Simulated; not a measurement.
Theory: DFT PBE, scalar-relativistic, plane waves, PAW. All cells share a 420 eV cutoff and Γ-centred k meshes spaced at most about 0.3 Å⁻¹ (about 0.25 or finer for metals, 2π included). No spin polarisation.

Temperature and zero-point effects are left out.

Question: Order these relaxed structures of BRu4 by energy, lowest first, with the energy over the lowest of them.
1. Space group C2/m (No. 12), monoclinic, a = 9.346 Å, b = 2.737 Å, c = 6.628 Å, β = 133.9°. B is surrounded by 8 Ru at 2.24–2.37 Å and 2 B at 2.74 Å; Ru on its first site has 2 B at 2.24 Å and 10 Ru at 2.62–2.74 Å; around Ru on its second site lie 2 B at 2.37 Å, 10 Ru at 2.62–2.74 Å and 1 Ru at 3.10 Å.
2. Space group P-3m1 (No. 164), trigonal, a = 2.767 Å, c = 9.406 Å. Around B lie 6 Ru at 2.16 Å; Ru on its first site has 3 B at 2.16 Å and 9 Ru at 2.74–2.77 Å; around Ru on its second site lie 12 Ru at 2.60–2.77 Å.
3. Space group Pm-3m (No. 221), cubic, a = 4.022 Å. Around B lie 6 Ru at 2.01 Å; Ru on a site of symmetry 4/mmm has 2 B at 2.01 Å and 12 Ru at 2.84 Å; Ru on a site of symmetry m-3m is surrounded by 12 Ru at 2.84 Å.

Answer: 1 (0 meV/atom), 2 (129 meV/atom), 3 (329 meV/atom). Counting Ru atoms around B (those within 1.25 times the shortest such distance or 1.15 times the sum of covalent radii, 1.27 where that leaves under three): cell 1 has B 8; cell 2 has B 6; cell 3 has B 6. Origin: cell 1, invented, then shaken at random and relaxed again; cell 2 and cell 3, invented. Shaken at random and relaxed again, cell 3 came back. The lowest form computed isn't among them: it has space group P6_3/mmc (No. 194), 12.4 Å³/atom and lies 30 meV/atom below the best shown.

Cells without such a test can be saddle points. Some structure types and database cells were kept out of the candidates from the start, so a known form may be missing.
